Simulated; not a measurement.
# Relaxing thallium (A15)

All numbers below come from DFT, PBE, plane waves (420 eV) with PAW, scalar-relativistic.

k-point mesh 4×4×4, Fermi-Dirac smearing 0.1 eV, no spin polarisation. Cell and atoms relax.

Starting structure:

```cif
data_structure
_symmetry_space_group_name_H-M 'P 1'
_symmetry_Int_Tables_number 1
_cell_length_a 6.0759
_cell_length_b 6.0759
_cell_length_c 6.0759
_cell_angle_alpha 90.000
_cell_angle_beta 90.000
_cell_angle_gamma 90.000
_cell_volume 224.30
loop_
_atom_site_label
_atom_site_type_symbol
_atom_site_fract_x
_atom_site_fract_y
_atom_site_fract_z
_atom_site_occupancy
Tl1 Tl 0.00000 0.00000 0.00000 1
Tl2 Tl 0.50000 0.50000 0.50000 1
Tl3 Tl 0.25000 0.00000 0.50000 1
Tl4 Tl 0.75000 0.00000 0.50000 1
Tl5 Tl 0.50000 0.25000 0.00000 1
Tl6 Tl 0.50000 0.75000 0.00000 1
Tl7 Tl 0.00000 0.50000 0.25000 1
Tl8 Tl 0.00000 0.50000 0.75000 1
```

Q: What cell does the relaxation end in?

A: Pm-3n with a = 6.334 Å; 31.76 Å³ per atom against 28.04 at the start (13.3 %).

Q: How much energy does the relaxation gain?

A: 46.2 meV per atom.

Path of the relaxation (the plane waves are chosen anew near the end, which can shift the energy a little):

| step | E − E(final) (meV/atom) | V (Å³/atom) | P (GPa) | max force (eV/Å) |
| --- | --- | --- | --- | --- |
| 0 | 46.18 | 28.037 | 4.59 | 0.000 |
| 1 | 0.83 | 31.761 | -0.01 | 0.000 |
| 2 | 0.00 | 31.761 | -0.03 | 0.000 |

The PBE relaxation behind this (8 atoms in its input) took 20 s on 2 threads (processor not recorded). The program was a development build.
